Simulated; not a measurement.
Computed with an electronic-structure code, DFT PBE, scalar-relativistic, plane waves, PAW. All cells share a 420 eV cutoff and Γ-centred k meshes spaced at most about 0.3 Å⁻¹ (about 0.25 or finer for metals, 2π included). No spin polarisation in the final relaxations.

These are static total energies at zero pressure.

Two forms of Si2P were relaxed alike.

A.

```
Si P
1.0
    -2.15878    2.15878    2.63764
     2.15878   -2.15878    2.63764
     2.15878    2.15878   -2.63764
Si P
2 1
Direct
  0.75000 0.25000 0.50000
  0.25000 0.75000 0.50000
  0.00000 0.00000 0.00000
```

B.

```
Si P
1.0
    -1.54107    1.54107    4.58261
     1.54107   -1.54107    4.58261
     1.54107    1.54107   -4.58261
Si P
2 1
Cartesian
  0.0000 0.0000 3.1845
  0.0000 0.0000 5.9807
  0.0000 0.0000 0.0000
```

Question: Which would you expect to be lower, and how large is the difference?

Answer: B is lower, by 106 meV/atom. A has space group I4/mmm (No. 139), 16.4 Å³/atom and no gap on its mesh; B has space group I4/mmm (No. 139), 14.5 Å³/atom and no gap. Counting P atoms around Si (those within 1.25 times the shortest such distance or 1.15 times the sum of covalent radii; a plus sign parts nearer from farther groups; the shortest distance is added where it is long for a bond), A has Si 4 and B has Si 4+1 from 2.6 Å. The denser one is the lower, and pressure would at first widen the difference. Even the lower one lies +0.47 eV/atom against the reference forms of the elements (uncorrected), so neither is stable at this level. Both come from invented guesses. A third cell relaxed alike, in P4/nmm, lies 140 meV/atom below the lower of the two.

In I4/mmm at 16.4 Å³/atom, I4/mmm at 14.5 Å³/atom an odd number of electrons in the primitive cell allows no gap without spin; a larger cell or a magnetic state could open one. A magnetic state wasn't ruled out in cells without spin, among them I4/mmm at 16.4 Å³/atom, I4/mmm at 14.5 Å³/atom. Cells relaxed within their symmetry can be saddle points.

Time and hardware: 3 of the runs behind this (PBE cell relaxation; inputs of 3 to 6 atoms) took 2 to 5.2 min of wall time each, on one thread of AMD EPYC 7R43 (Zen 3). Launch command: `dft run input.yaml --threads 1 --pin off --max-ram 2560MiB --backend cpu --events-out ev --progress --plain --runs-dir out`. The hosts were shared with other jobs. The program was a development build.
